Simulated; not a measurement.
## Run, YbP$_{2}$

Input file of the program:

```yaml
crystal:
  lattice:
    - [1.856797, 3.290408, -0.128019]
    - [-1.916545, 3.324905, -0.129296]
    - [0.001374, -0.15989, 4.093683]
  atoms:
    - { symbol: P, position: [0.346216, 0.412256, 0.488728] }
    - { symbol: P, position: [0.652784, 0.684996, 0.514845] }
    - { symbol: Yb, position: [0.96361, 0.909064, 0.926811] }
kpoints:
  mp_grid: { grid: [6, 5, 5], shift: [0.5, 0.0, 0.0] }
magnetization:
  spin_polarized: true
scf:
  occupations: { method: fermi_dirac }
  lower_state_search: "off"
  max_iter: 200
hamiltonian:
  pseudopotentials: { kind: paw }
  xc: pbe
  hubbard:
    projectors: all-electron-ortho-atomic
    sites: [{ species: Yb, l: f, u_eff: 4.58 }]
basis:
  ecutwfc: 420
  fft_grid_basis: typed
output:
  forces: true
  stress: true
  eigenvalues: true
  bader: true
  populations: true
  elf: true
  write_potential: true
  volumetric_format: npy
  dos:
    e_range: [-12, 8]
    de: 0.05
    projected: { site_lists: { P: [P], Yb: [Yb] } }
checkpoint:
  read: saved_state
```

Command:

```sh
dft run input.yaml --threads 1 --pin off --max-ram 2560MiB --backend cpu --events-out ev --progress --plain --runs-dir out
```

The saved state is an earlier solution for the same cell, perhaps on another mesh. The state carries no moments; the state need not be the lowest.

Excerpt of what it printed:

```
P: projections on atomic orbitals take those of the free atom [Ne] 3s2 3p3, of charge +0.00 (hamiltonian.pseudopotentials.projection_atoms); the dataset's partial waves leave at most 1.0e-7 of an orbital's norm unspanned inside its sphere
Yb: projections on atomic orbitals take those of the free atom [Kr 4d10] 4f14 5s2 5p6 5d0 6s2, of charge +0.00 (hamiltonian.pseudopotentials.projection_atoms); the dataset's partial waves leave at most 1.5e-4 of an orbital's norm unspanned inside its sphere
band count auto-derived: 22 (N_el = 34.0; filled up to band 17; 21 by the electrons, moments and atoms)
Pseudopotentials: kind: paw
Pseudopotential: P, paw, valence charge 5, recommended cutoff 420 eV (normal), P.paw
Pseudopotential: Yb, paw, valence charge 24, recommended cutoff 420 eV (normal), Yb.paw
Functional definition: PBE
  exchange = pbe_x(kappa = kappa, mu = beta*pi^2/3)
  correlation = pbe_c(beta = beta)
Crystal: 3 atoms, lattice volume = 51.011 Å³
Basis set: ecut = 420 eV, 997 PW (Γ), exchange–correlation on 54×54×60 points (8 copies of the dense FFT grid, shifted against one another)
Bands: 22, of which v1, the nominal top of the filled ones, is band 17 counted from 1 (16 counted from 0)
Symmetry: 1 space group operations
Space group: P1 (ITA 1), of the structure as read, at distance tolerance 3.7e-5 Å
k-points: 75 of 150 (time reversal used)
Initial density: read from a saved state, or passed on in memory by an earlier SCF of this step, an earlier step, the calling program or the single point that the run made first
Functional: x = pbe(κ = 0.804, μ = 0.2195), c = pbe(β = 0.0667)
SCF iter   1: F=—  Δρ=1.84e-3  dr2=5.67e-3  dr2_m=0.00e0  M=0.000 μB ∫|m|=0.000 μB
SCF iter   2: F=—  Δρ=1.17e-3  dr2=2.37e-3  dr2_m=0.00e0  M=0.000 μB ∫|m|=0.000 μB
SCF iter   3: F=—  Δρ=3.39e-4  dr2=2.02e-4  dr2_m=0.00e0  M=0.000 μB ∫|m|=0.000 μB
SCF iter   4: F=—  Δρ=7.04e-5  dr2=1.62e-5  dr2_m=0.00e0  M=0.000 μB ∫|m|=0.000 μB
SCF iter   5: F=—  Δρ=4.92e-5  dr2=5.39e-6  dr2_m=0.00e0  M=0.000 μB ∫|m|=0.000 μB
SCF iter   6: F=—  Δρ=8.87e-6  dr2=2.25e-7  dr2_m=0.00e0  M=0.000 μB ∫|m|=0.000 μB
SCF iter   7: F=—  Δρ=1.09e-5  dr2=2.11e-7  dr2_m=0.00e0  M=0.000 μB ∫|m|=0.000 μB
SCF iter   8: F=-15305.5571 eV  Δρ=3.65e-6  dr2=2.39e-8  dr2_m=0.00e0  M=0.000 μB ∫|m|=0.000 μB
Magnetization: 0.0000 μB (17.0000 up, 17.0000 down)
Absolute magnetization: 0.0000 μB (∫|ρ↑−ρ↓|)
Spin contamination: 0.0000 ħ² per cell (⟨S²⟩ above its minimum at these occupations)
Per-site moments (μB) at R_I (Å): [(0.0, 0.7888), (0.0, 0.7888), (0.0, 0.9705)]
Free energy (F): -15305.5571 eV
Harris-Foulkes:  -15305.5571 eV  (|F-HF|=4.33e-8)
Internal energy: -15305.5192 eV  (E = F + TS)
E sigma→0 (E₀):  -15305.5381 eV
Entropy (-TS):   -0.0379 eV (-12.631 meV/atom)
Fermi energy:    14.0169 eV
--- Per-component energies (eV) ---
  E_band       = 135.8579
  E_kinetic    = 519.4005
  E_local      = -6359.8213  (includes V_loc(G=0)·N_el)
  E_nonlocal   = 617.5640
  E_hartree    = 2812.9452
  E_xc         = -295.4327
  E_vxc        = -337.0701  (∫ρ·V_xc dr)
  E_hubbard    = 0.3955  (on-site DFT+U / exact-exchange correction)
  E_vhub       = -30.8674  (the Hubbard potential's part of the band-sum identity)
  E_paw        = -8493.1071  (= ΣΔE_a)
  E_vpaw       = 100.7477  (= ΣTr[D̂ρ^β])
  E_aug_tail   = 0.0000  (compensation charges beyond the density's cutoff)
  E_ewald      = -4107.4633
  E_smearing   = -0.0379  (= −TS)
--- Stress (GPa, compression-positive) ---
       21.9198       0.9287      -5.6874
        0.9287      54.3160      14.2109
       -5.6874      14.2109      16.9957
  P = ⅓ Tr σ = 31.0771 GPa (310.771 kbar)
```

Origin: a cell with some sites substituted, so it need not be a known compound. Caveats: the input typed no starting moments; the k mesh is coarse if the cell is a metal; atoms or cell far from equilibrium.

Cost: 64 s on 1 thread of Arm Neoverse V1, on a shared host, peak memory 0.47 GiB (start from a saved density).
